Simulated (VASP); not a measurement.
# SiC in VASP: density of states with PBE+D3(BJ)

Aim: the density of states of SiC with PBE+D3(BJ).

All numbers are computed with VASP 6.6.1; they aren't measurements. Logs are shortened: lines on timing, memory, paths and dates and some standing lists are left out, and cuts for length are marked.

## Step 1: Starting point

The cell holds a slab with vacuum, 2 atoms: a = 3.091 Å, b = 3.091 Å, c = 28.000 Å, α = 90.00°, β = 90.00°, γ = 120.00°.

The cell was built by a generator and needn't be a form met in nature.

## Step 2: Density of states, PBE+D3(BJ)

Input file POSCAR:

```
SiC
1.0
    3.0912139046      0.0000000000      0.0000000000
   -1.5456069523      2.6770697699      0.0000000000
    0.0000000000      0.0000000000     28.0000000000
C Si
1 1
Direct
    0.3333333333      0.6666666667      0.5000000000
    0.6666666667      0.3333333333      0.5000000000
```

Input file INCAR.step1:

```
SYSTEM = SiC
PREC = Accurate
ENCUT = 520
EDIFF = 1E-6
ISMEAR = 0
SIGMA = 0.02
LREAL = .False.
LASPH = .True.
NELM = 100
ALGO = Normal
ISIF = 2
LWAVE = .False.
LCHARG = .True.
LDIPOL = .True.
IDIPOL = 3
DIPOL = 0.5 0.5 0.500
GGA = PE
IVDW = 12
NBANDS = 11
```

Input file KPOINTS.step1:

```
regular mesh
0
Gamma
  9 9 1
  0 0 0
```

Input file INCAR.step2:

```
SYSTEM = SiC
PREC = Accurate
ENCUT = 520
EDIFF = 1E-6
ISMEAR = -5
SIGMA = 0.02
LREAL = .False.
LASPH = .True.
NELM = 100
ALGO = Normal
ISIF = 2
LWAVE = .False.
LCHARG = .False.
LDIPOL = .True.
IDIPOL = 3
DIPOL = 0.5 0.5 0.500
GGA = PE
IVDW = 12
LORBIT = 11
NEDOS = 2001
ICHARG = 11
```

Input file KPOINTS.step2:

```
regular mesh
0
Gamma
  14 14 1
  0 0 0
```

Potentials or basis: VASP PAW PBE potentials, release 64 (C, Si).

The run is started by

```sh
$ cat potpaw_PBE.64/C/POTCAR potpaw_PBE.64/Si/POTCAR > POTCAR
$ cp INCAR.step1 INCAR
$ cp KPOINTS.step1 KPOINTS
$ mpirun -np 1 vasp_std > vasp.out
$ cp INCAR.step2 INCAR
$ cp KPOINTS.step2 KPOINTS
$ mpirun -np 1 vasp_std > vasp.out
```

OUTCAR:

```text
SYSTEM = SiC
   PREC = Accurate
   ENCUT = 520
   EDIFF = 1E-6
   ISMEAR = -5
   LREAL = .False.
   LASPH = .True.
   NELM = 100
   ISIF = 2
   GGA = PE
   IVDW = 12
   LORBIT = 11
   ICHARG = 11
 IVDW          = 12

 ion  position               nearest neighbor table
   1  0.333  0.667  0.500-   2 1.78   2 1.78   2 1.78
   2  0.667  0.333  0.500-   1 1.78   1 1.78   1 1.78

  LATTYP: Found a hexagonal cell.
 ALAT       =     3.0912139046
 C/A-ratio  =     9.0579302708

  Lattice vectors:

 A1 = (   3.0912139046,   0.0000000000,   0.0000000000)
 A2 = (  -1.5456069523,   2.6770697699,   0.0000000000)
 A3 = (   0.0000000000,   0.0000000000,  28.0000000000)

Analysis of symmetry for initial positions (statically):
=====================================================================
 Subroutine PRICEL returns:
 Original cell was already a primitive cell.

 Routine SETGRP: Setting up the symmetry group for a
 hexagonal supercell.

 Subroutine GETGRP returns: Found 12 space group operations
 (whereof 12 operations were pure point group operations)
 out of a pool of 24 trial point group operations.

The static configuration has the point symmetry D_3h.

Analysis of symmetry for dynamics (positions and initial velocities):
=====================================================================
 Subroutine PRICEL returns:
 Original cell was already a primitive cell.

 Routine SETGRP: Setting up the symmetry group for a
 hexagonal supercell.

 Subroutine GETGRP returns: Found 12 space group operations
 (whereof 12 operations were pure point group operations)
 out of a pool of 24 trial point group operations.

The dynamic configuration has the point symmetry D_3h.

 Subroutine INISYM returns: Found 12 space group operations
 (whereof 12 operations are pure point group operations),
 and found     1 'primitive' translations

----------------------------------------------------------------------------------------

                                     Primitive cell

  volume of cell :     231.7111

  direct lattice vectors                    reciprocal lattice vectors
     3.091213905  0.000000000  0.000000000     0.323497510  0.186771374  0.000000000
    -1.545606952  2.677069770  0.000000000     0.000000000  0.373542749  0.000000000
     0.000000000  0.000000000 28.000000000     0.000000000  0.000000000  0.035714286

  length of vectors
     3.091213905  3.091213905 28.000000000     0.373542749  0.373542749  0.035714286

  position of ions in fractional coordinates (direct lattice)
     0.333333333  0.666666667  0.500000000
     0.666666667  0.333333333  0.500000000

  ion indices of the primitive-cell ions
   primitive index   ion index
                 1           1
                 2           2

----------------------------------------------------------------------------------------

 KPOINTS: regular mesh

Automatic generation of k-mesh.
 Grid dimensions read from file:
 generate k-points for:   14   14    1

 Generating k-lattice:

  Cartesian coordinates                     Fractional coordinates (reciprocal lattice)
     0.023106965  0.013340812  0.000000000     0.071428571  0.000000000  0.000000000
     0.000000000  0.026681625  0.000000000     0.000000000  0.071428571  0.000000000
     0.000000000  0.000000000  0.035714286     0.000000000  0.000000000  1.000000000

  Length of vectors
     0.026681625  0.026681625  0.035714286

  Shift w.r.t. Gamma in fractional coordinates (k-lattice)
     0.000000000  0.000000000  0.000000000

 TETIRR: Found    105 inequivalent tetrahedra from     1176

 Subroutine IBZKPT returns following result:
 ===========================================

 Found     24 irreducible k-points:

 Following reciprocal coordinates:
            Coordinates               Weight
  0.000000  0.000000  0.000000      1.000000
  0.071429  0.000000  0.000000      6.000000
  0.142857  0.000000  0.000000      6.000000
  0.214286  0.000000  0.000000      6.000000
  0.285714  0.000000  0.000000      6.000000
  0.357143  0.000000  0.000000      6.000000
[... 16 lines left out ...]
  0.285714  0.285714  0.000000      6.000000
  0.357143  0.285714  0.000000      6.000000
   k-points           NKPTS =     24   k-points in BZ     NKDIM =     24   number of bands    NBANDS=      8
   number of dos      NEDOS =   2001   number of ions     NIONS =      2
   total plane-waves  NPLWV = 120960
   dimension x,y,z NGX =    24 NGY =   24 NGZ =  210
   dimension x,y,z NGXF=    48 NGYF=   48 NGZF=  420
   ions per type =               1   1
   NGX,Y,Z   is equivalent  to a cutoff of  12.91, 12.91, 12.47 a.u.
   NGXF,Y,Z  is equivalent  to a cutoff of  25.81, 25.81, 24.94 a.u.
 SYSTEM =  SiC
   PREC   = accura    normal or accurate (medium, high low for compatibility)
   ISTART =      0    job   : 0-new  1-cont  2-samecut
   ICHARG =     11    charge: 1-file 2-atom 10-const
   ISPIN  =      1    spin polarized calculation?
   LNONCOLLINEAR =      F non collinear calculations
   LSORBIT =      F    spin-orbit coupling
   LASPH  =      T    aspherical Exc in radial PAW
   ENCUT  =  520.0 eV  38.22 Ry    6.18 a.u.   5.75  5.75 52.06*2*pi/ulx,y,z
   NELM   =    100;   NELMIN=  2; NELMDL=  0     # of ELM steps
   EDIFF  = 0.1E-05   stopping-criterion for ELM
   LREAL  =      F    real-space projection
   EDIFFG = 0.1E-04   stopping-criterion for IOM
   NSW    =      0    number of steps for IOM
   IBRION =     -1    ionic relax: 0-MD 1-quasi-New 2-CG
   NFREE  =      0    steps in history (QN), initial steepest desc. (CG)
   ISIF   =      2    stress and relaxation
   ISYM   =      2    0-nonsym 1-usesym 2-fastsym
   POTIM  = 0.5000    time-step for ionic-motion
   TEBEG  =    0.0;   TEEND  =   0.0 temperature during run
   PSTRESS=    0.0 pullay stress
   NELECT =       8.0000    total number of electrons
   NUPDOWN=      -1.0000    fix difference up-down
   EMIN   =  10.00;   EMAX   =-10.00  energy-range for DOS
   EFERMI =   0.00;   METHOD = LEGACY
   ISMEAR =    -5;   SIGMA  =   0.02  broadening in eV -4-tet -1-fermi 0-gaus
   EFERMI_NEDOS =   21; number of points for ismear=-14 and -15
   IALGO  =     38    algorithm
   IMIX   =      4    mixing-type and parameters
     AMIX     =   0.40;   BMIX     =  1.00
     AMIX_MAG =   1.60;   BMIX_MAG =  1.00
  volume/ion in A,a.u.               =     115.86       781.83
  Fermi-wavevector in a.u.,A,eV,Ry     =   0.533076  1.007368  3.866370  0.284170
  Thomas-Fermi vector in A             =   1.556856
   LORBIT       =     11    0 simple, 1 ext, 2 COOP (PROOUT), +10 PAW based schemes
   GGA     = PE    functional components
   LHFCALC =     F    Hartree Fock is set to
   AEXX    =    0.0000 exact exchange contribution
   IVDW    =    12    specifies the selected vdW correction
   LEPSILON=     F    determine dielectric tensor
   LRPA    =     F    only Hartree local field effects (RPA)
 non-spin polarized calculation
 Fermi weights with tetrahedron method with Bloechl corrections
  energy-cutoff  :      520.00
  volume of cell :      231.71
 maximum number of plane-waves:      6276
 NGX is ok and might be reduce to    24

 number of electron       8.0000001 magnetization

 dipolmoment           0.000000      0.000000      0.000000 electrons x Angstroem

 Free energy of the ion-electron system (eV)
  ---------------------------------------------------
  ext. energy  EPLUGINS =         0.00000000
  ---------------------------------------------------
  free energy    TOTEN  =       -14.05343646 eV

  energy without entropy =      -14.05343646  energy(sigma->0) =      -14.05343646

 E-fermi :  -3.9002     XC(G=0):  -1.5654

 val. band max:       -3.9083356924   @ k =   0.3571   0.2857   0.0000
 cond. band min:      -1.3006084329   @ k =   0.5000   0.0000   0.0000
 fundamental gap:      2.6077272595
 Fermi energy:        -3.9001943504

 k-point     1 :       0.0000    0.0000    0.0000
  band No.  band energies     occupation
      1     -17.5486      2.00000
      2      -7.6242      2.00000
      3      -5.1729      2.00000
      4      -5.1729      2.00000
      5      -0.7753      0.00000
      6       0.8577      0.00000
      7       1.1897      0.00000
      8       1.5856      0.00000

 k-point     2 :       0.0714    0.0000    0.0000
  band No.  band energies     occupation
      1     -17.4644      2.00000
      2      -7.5359      2.00000
      3      -5.5472      2.00000
      4      -5.2739      2.00000
      5      -0.6336      0.00000
      6       0.9549      0.00000
      7       1.2988      0.00000
      8       1.6975      0.00000

 k-point     3 :       0.1429    0.0000    0.0000
  band No.  band energies     occupation
      1     -17.2138      2.00000
      2      -7.2732      2.00000
      3      -6.4881      2.00000
      4      -5.5360      2.00000
      5      -0.2872      0.00000
      6       1.2351      0.00000
      7       1.6173      0.00000
      8       1.9968      0.00000

 k-point     4 :       0.2143    0.0000    0.0000
  band No.  band energies     occupation
      1     -16.8037      2.00000
      2      -7.7046      2.00000
      3      -6.8432      2.00000
      4      -5.8720      2.00000
      5       0.1355      0.00000
      6       1.5996      0.00000
      7       1.9132      0.00000
      8       2.2084      0.00000

 k-point     5 :       0.2857    0.0000    0.0000
  band No.  band energies     occupation
      1     -16.2498      2.00000
      2      -9.0003      2.00000
      3      -6.2626      2.00000
      4      -6.2009      2.00000
      5       0.3825      0.00000
      6       1.2811      0.00000
      7       1.9099      0.00000
      8       2.8066      0.00000

 k-point     6 :       0.3571    0.0000    0.0000
  band No.  band energies     occupation
      1     -15.5887      2.00000
      2     -10.2409      2.00000
      3      -6.4672      2.00000
      4      -5.5721      2.00000
      5       0.1888      0.00000
      6       0.2674      0.00000
      7       2.5006      0.00000
      8       3.6222      0.00000

 k-point     7 :       0.4286    0.0000    0.0000
  band No.  band energies     occupation
      1     -14.9259      2.00000
      2     -11.2686      2.00000
      3      -6.6380      2.00000
      4      -4.8881      2.00000
      5      -0.8364      0.00000
      6       0.0898      0.00000
      7       3.4396      0.00000
      8       4.6871      0.00000
[... 133 lines left out ...]
 k-point    20 :       0.2143    0.2143    0.0000
  band No.  band energies     occupation
      1     -15.4361      2.00000
      2      -9.8492      2.00000
      3      -7.8206      2.00000
      4      -5.4054      2.00000
      5       0.3419      0.00000
      6       1.7952      0.00000
      7       3.1482      0.00000
      8       3.7576      0.00000

 k-point    21 :       0.2857    0.2143    0.0000
  band No.  band energies     occupation
      1     -14.8038      2.00000
      2     -10.6279      2.00000
      3      -8.3906      2.00000
      4      -4.7375      2.00000
      5      -0.4805      0.00000
      6       2.3213      0.00000
      7       3.7005      0.00000
      8       4.0353      0.00000

 k-point    22 :       0.3571    0.2143    0.0000
  band No.  band energies     occupation
      1     -14.3077      2.00000
      2     -11.2235      2.00000
      3      -8.6690      2.00000
      4      -4.2097      2.00000
      5      -1.1041      0.00000
      6       2.4964      0.00000
      7       3.7895      0.00000
      8       4.4145      0.00000

 k-point    23 :       0.2857    0.2857    0.0000
  band No.  band energies     occupation
      1     -14.2820      2.00000
      2     -10.9791      2.00000
      3      -9.1004      2.00000
      4      -4.1716      2.00000
      5      -1.0070      0.00000
      6       3.0328      0.00000
      7       3.4284      0.00000
      8       4.4311      0.00000

 k-point    24 :       0.3571    0.2857    0.0000
  band No.  band energies     occupation
      1     -14.0472      2.00000
      2     -11.1360      2.00000
      3      -9.3660      2.00000
      4      -3.9083      2.00000
      5      -1.2498      0.00000
      6       3.1785      0.00000
      7       3.2693      0.00000
      8       4.8657      0.00000

------------------------ aborting loop because EDIFF is reached ----------------------------------------

 vacuum level on the upper side and lower side of the slab       (xc-potential included)        -0.012        -0.012

 Edisp (eV)   -0.24407

 E8    (eV) :    -0.0968

  FORCE on cell =-STRESS in cart. coord.  units (eV):
  Direction    XX          YY          ZZ          XY          YZ          ZX
  --------------------------------------------------------------------------------------
  -------------------------------------------------------------------------------------
  Total      -0.01618    -0.01618    -0.00676     0.00000     0.00000     0.00000
  in kB      -0.11191    -0.11191    -0.04672     0.00000     0.00000     0.00000
  external pressure =       -0.09 kB  Pullay stress =        0.00 kB

 VOLUME and BASIS-vectors are now :
 -----------------------------------------------------------------------------
  energy-cutoff  :      520.00
  volume of cell :      231.71
      direct lattice vectors                 reciprocal lattice vectors
     3.091213905  0.000000000  0.000000000     0.323497510  0.186771374  0.000000000
    -1.545606952  2.677069770  0.000000000     0.000000000  0.373542749  0.000000000
     0.000000000  0.000000000 28.000000000     0.000000000  0.000000000  0.035714286

 POSITION                                       TOTAL-FORCE (eV/Angst)
 -----------------------------------------------------------------------------------
     -0.00000      1.78471     14.00000         0.000000      0.000000      0.000000
      1.54561      0.89236     14.00000        -0.000000      0.000000      0.000000
 -----------------------------------------------------------------------------------
    total drift:                                0.000112     -0.000065      0.000000

  FREE ENERGIE OF THE ION-ELECTRON SYSTEM (eV)
  ---------------------------------------------------
  free  energy   TOTEN  =       -14.2975055497 eV

  energy  without entropy=      -14.2975055497  energy(sigma->0) =      -14.29750555

 vacuum level on the upper side and lower side of the slab         1.169         1.169

 total charge

# of ion       s       p       d       tot
------------------------------------------
    1        0.848   1.693   0.000   2.541
    2        0.739   0.982   0.000   1.721
--------------------------------------------------
tot          1.587   2.675   0.000   4.262
```

Run time: 52 s. Hardware: 1 thread of AMD EPYC 9R45 (Zen 5), shared host; peak memory 0.31 GiB.

What came out:

* Valence electrons inside the program's atomic spheres: C 2.54; Si 1.72
* Dispersion energy per atom: -0.122 eV

States per cell in windows of 0.5 eV (zero at the valence-band top; states under -8 eV left out):
| from (eV) | total | C1_p | Si2_p | Si2_s | C1_s | C1_d | Si2_d |
| --- | --- | --- | --- | --- | --- | --- | --- |
| -8.0 | 0.15 | 0.03 | 0.01 | 0.04 | 0.00 | 0.00 | 0.00 |
| -7.5 | 0.47 | 0.09 | 0.03 | 0.14 | 0.02 | 0.00 | 0.00 |
| -7.0 | 0.26 | 0.05 | 0.02 | 0.06 | 0.02 | 0.00 | 0.00 |
| -6.5 | 0.20 | 0.04 | 0.02 | 0.04 | 0.02 | 0.00 | 0.00 |
| -6.0 | 0.14 | 0.03 | 0.02 | 0.03 | 0.01 | 0.00 | 0.00 |
| -5.5 | 0.28 | 0.07 | 0.05 | 0.03 | 0.01 | 0.00 | 0.00 |
| -5.0 | 0.27 | 0.07 | 0.05 | 0.02 | 0.01 | 0.00 | 0.00 |
| -4.5 | 0.28 | 0.08 | 0.05 | 0.02 | 0.01 | 0.00 | 0.00 |
| -4.0 | 0.42 | 0.12 | 0.08 | 0.02 | 0.01 | 0.00 | 0.00 |
| -3.5 | 0.55 | 0.16 | 0.11 | 0.02 | 0.01 | 0.00 | 0.00 |
| -3.0 | 0.81 | 0.24 | 0.15 | 0.01 | 0.00 | 0.00 | 0.00 |
| -2.5 | 0.56 | 0.19 | 0.10 | 0.00 | 0.00 | 0.00 | 0.00 |
| -2.0 | 0.53 | 0.18 | 0.08 | 0.00 | 0.00 | 0.00 | 0.00 |
| -1.5 | 0.38 | 0.11 | 0.04 | 0.00 | 0.00 | 0.00 | 0.00 |
| -1.0 | 0.49 | 0.15 | 0.04 | 0.00 | 0.00 | 0.00 | 0.00 |
| -0.5 | 0.25 | 0.08 | 0.01 | 0.00 | 0.00 | 0.00 | 0.00 |
| 0.0 | 0.00 | 0.00 | 0.00 | 0.00 | 0.00 | 0.00 | 0.00 |
| 0.5 | 0.00 | 0.00 | 0.00 | 0.00 | 0.00 | 0.00 | 0.00 |
| 1.0 | 0.00 | 0.00 | 0.00 | 0.00 | 0.00 | 0.00 | 0.00 |
| 1.5 | 0.00 | 0.00 | 0.00 | 0.00 | 0.00 | 0.00 | 0.00 |
| 2.0 | 0.00 | 0.00 | 0.00 | 0.00 | 0.00 | 0.00 | 0.00 |
| 2.5 | 0.50 | 0.03 | 0.14 | 0.00 | 0.00 | 0.00 | 0.00 |
| 3.0 | 0.40 | 0.03 | 0.07 | 0.00 | 0.01 | 0.00 | 0.00 |
| 3.5 | 0.37 | 0.03 | 0.04 | 0.00 | 0.02 | 0.00 | 0.00 |
| 4.0 | 0.80 | 0.05 | 0.05 | 0.05 | 0.05 | 0.00 | 0.00 |
| 4.5 | 0.60 | 0.06 | 0.03 | 0.03 | 0.03 | 0.00 | 0.00 |
| 5.0 | 0.89 | 0.10 | 0.04 | 0.02 | 0.01 | 0.00 | 0.00 |
| 5.5 | 0.75 | 0.05 | 0.02 | 0.03 | 0.01 | 0.00 | 0.00 |
| 6.0 | 0.79 | 0.05 | 0.02 | 0.04 | 0.01 | 0.00 | 0.00 |
| 6.5 | 0.65 | 0.04 | 0.02 | 0.02 | 0.00 | 0.00 | 0.00 |
| 7.0 | 0.60 | 0.04 | 0.01 | 0.01 | 0.00 | 0.00 | 0.00 |
| 7.5 | 0.73 | 0.04 | 0.02 | 0.01 | 0.00 | 0.00 | 0.00 |
